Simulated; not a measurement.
input.yaml

```yaml
crystal:
  lattice:
    - [0.0, 2.0711543911, 2.0711543911]
    - [2.0711543911, 0.0, 2.0711543911]
    - [2.0711543911, 2.0711543911, 0.0]
  atoms:
    - { symbol: Nb, position: [0.0, 0.0, 0.0] }
hamiltonian:
  xc: lda
  pseudopotentials:
    kind: paw
    paw:
      Nb: "pseudopotentials/Nb.paw"
basis:
  ecutwfc: 420
  fft_grid_basis: typed
kpoints:
  mp_grid: { grid: [21, 21, 21], shift: [0, 0, 0] }
magnetization:
  spin_polarized: false
scf:
  occupations: { method: fermi_dirac, width: 0.1 }
output:
  write_density: true
  write_potential: true
  elf: true
  volumetric_format: npy
```

and its output:

```
Warning: the record states the generating functional pbe (its physics header spells it `PBE`), which answers neither for hamiltonian.xc's functional nor for the lda family's — results may be inconsistent (PPs are generated against a specific XC)
Engine: dft, aarch64-unknown-linux-gnu
Pseudopotentials: kind: paw
Pseudopotential: Nb, paw, valence charge 13, recommended cutoff 420 eV (normal) 
Functional definition: SPW92
  exchange = slater_x
  correlation = pw_c
Crystal: 1 atoms, lattice volume = 17.769 Å³
Basis set: ecut = 420 eV, 331 PW (Γ)
Bands: 11, of which v1, the nominal top of the filled ones, is band 7 counted from 1 (6 counted from 0)
Symmetry: 48 space group operations
Space group: Fm-3m (ITA 225), of the structure as read, at distance tolerance 2.6e-5 Å
k-points: 286 of 9261
Non-local potential: Nb, projectors of the file, l = 0: 3, l = 1: 2, l = 2: 2, l = 3: 1
PAW form: soft (Blöchl's): semilocal exchange-correlation on the pseudo side does not see the compensation charge
PAW frozen core: Nb, regenerated for the run's functional, and the local potential with it (the file was generated under x = pbe(κ = 0.804, μ = 0.2195149727645171), c = pbe(β = 0.06672455060314922))
PAW one-centre angular grid: Nb, 590 points (default); XC on 64 Gauss nodes
Initial density: superposition of atomic densities (neutral atoms: chi_scale 0, normalization atom), corrected by the library's trained network
Initial wavefunctions: pseudopotential atomic-orbital guess
Functional: x = slater, c = lda
SCF iter   1: F=—  HF=-4442.256499 eV  |F-HF|=—  |Δ(HF+E_count)|=         —  Δρ=7.02e-3  dr2=2.13e-3  ethr=1.77e-3  ⟨swp⟩=5.0  Hψ=18380  notcnv=0
SCF iter   2: F=—  HF=-4442.256159 eV  |F-HF|=—  |Δ(HF+E_count)|=   3.41e-4  Δρ=3.40e-3  dr2=4.50e-4  ethr=1.64e-5  ⟨swp⟩=1.9  Hψ=6019  notcnv=0
SCF iter   3: F=—  HF=-4442.256115 eV  |F-HF|=—  |Δ(HF+E_count)|=   4.40e-5  Δρ=2.04e-4  dr2=4.29e-6  ethr=3.46e-6  ⟨swp⟩=1.2  Hψ=3374  notcnv=0
SCF iter   4: F=—  HF=-4442.256115 eV  |F-HF|=—  |Δ(HF+E_count)|=   5.33e-7  Δρ=6.34e-5  dr2=2.85e-7  ethr=3.30e-8  ⟨swp⟩=2.1  Hψ=4832  notcnv=0
iter 5 did not close the SCF: its close was put off for the readings that it lacked (scf_convergence_deferred on its scf_iter line)
SCF iter   5: F=-4442.256115 eV  HF=-4442.256115 eV  |F-HF|=2.00e-8  |Δ(HF+E_count)|=   4.30e-8  Δρ=1.82e-5  dr2=2.70e-8  ethr=2.20e-9  ⟨swp⟩=2.1  Hψ=4928  notcnv=0
SCF iter   6: F=-4442.256115 eV  HF=-4442.256115 eV  |F-HF|=1.10e-9  |Δ(HF+E_count)|=   1.10e-8  Δρ=4.64e-6  dr2=1.54e-9  ethr=2.08e-10  ⟨swp⟩=1.0  Hψ=9515  notcnv=0
SCF 1 converged in 6 iterations: F = -4442.256115 eV  dr2 = 1.54e-9
SCF converged after 6 iterations
Free energy (F): -4442.256115 eV
Harris-Foulkes:  -4442.256115 eV  (|F-HF|=1.10e-9)
Internal energy: -4442.206808 eV  (E = F + TS)
E sigma→0 (E₀):  -4442.231461 eV
Entropy (-TS):   -0.049307 eV (-49.307 meV/atom)
Fermi energy:    18.162597 eV
--- Per-component energies (eV) ---
  E_band       = -66.184599
  E_kinetic    = 396.404288
  E_local      = -690.870250  (includes V_loc(G=0)·N_el)
  E_nonlocal   = 124.602409
  E_hartree    = 213.962661
  E_xc         = -174.718642
  E_vxc        = -213.001795  (∫ρ·V_xc dr)
  E_paw        = -2965.246446  (= ΣΔE_a)
  E_vpaw       = -111.243749  (= ΣTr[D̂ρ^β])
  E_aug_tail   = 0.000007  (compensation charges beyond the density's cutoff)
  E_ewald      = -1346.766530
  E_core_change = 0.425694  (= ΣΔE_core)
  E_smearing   = -0.049307  (= −TS)
  E_closure    = 0.000000  (closes the sum)
  Σ components = -4442.256115   (vs F -4442.256115, Δ=0.00e0)
--- Band table (eV; the first three rows and the last of 286) ---
  k-point 0: bands = ["-36.4090", "-11.7458", "-11.7458", "-11.7458", "11.8387", "18.2044", "18.2044", "18.2044", "20.9877", "20.9877", "30.0260"]
  k-point 1: bands = ["-36.4037", "-11.7801", "-11.7500", "-11.7500", "11.9297", "18.1321", "18.2471", "18.2471", "20.9473", "20.9473", "30.2105"]
  k-point 2: bands = ["-36.3881", "-11.8792", "-11.7621", "-11.7621", "12.1933", "17.9398", "18.3634", "18.3634", "20.8476", "20.8476", "30.7253"]
  k-point 285: bands = ["-36.0826", "-12.7143", "-12.6440", "-12.2707", "15.3171", "16.7820", "17.1830", "20.1314", "23.7095", "28.3499", "29.0565"]
```

Timing: the run behind this took 1.5 s of wall time on 2 threads of Arm Neoverse V2. The host was shared, so the time is rough. The program was a development build.
